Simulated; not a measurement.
All numbers below come from DFT PBE, scalar-relativistic, plane waves, PAW. All cells share a 420 eV cutoff and Γ-centred k meshes spaced at most about 0.3 Å⁻¹ (about 0.25 or finer for metals, 2π included). No spin polarisation.

These are static total energies at zero pressure.

Two forms of Sn2As2Se were relaxed alike.

A. Space group P6/mmm (No. 191), hexagonal, a = 5.169 Å, c = 5.827 Å. Around Sn lie 2 As at 2.91 Å, 3 Se at 2.98 Å and 3 Sn at 2.98 Å; around As lie 2 Sn at 2.91 Å and 3 As at 2.98 Å; Se is surrounded by 6 Sn at 2.98 Å.

B. Space group P6/mmm (No. 191), hexagonal, a = 5.324 Å, c = 10.270 Å. Around Sn lie 3 Se at 3.07 Å and 3 Sn at 3.07 Å; around As lies 1 As at 2.12 Å; Se is surrounded by 6 Sn at 3.07 Å.

Problem. Which form is favoured at zero pressure, and by what margin per atom?

Solution. A is lower, by 0.39 eV/atom. A has space group P6/mmm (No. 191), 27.0 Å³/atom and no gap on its mesh; B has space group P6/mmm (No. 191), 50.4 Å³/atom and no gap. Counting As or Se atoms around Sn (for each partner element, those within 1.25 times its shortest distance or 1.15 times the sum of covalent radii, where it is the nearest in units of that sum or under 1.3; the shortest distance is added where it is long for a bond), A has Sn 5 and B has Sn 3 from 3.1 Å. B holds As–As pairs (shortest 2.12 Å); in A the shortest As–As distance is 2.98 Å. Even the lower one lies +0.20 eV/atom against the reference forms of the elements (uncorrected), so neither is stable at this level. Both come from invented guesses. The lowest form computed isn't among them: it has space group I4/mmm (No. 139), 25.1 Å³/atom and lies 189 meV/atom below the best shown.

No dispersion correction is applied, so the spacing and binding between layers, chains or molecules are poorly described (P6/mmm at 50.4 Å³/atom), and this can change margins and order among such cells. Cells relaxed within their symmetry can be saddle points. Some candidate types were left out of the draw beforehand, so a known form may be missing.
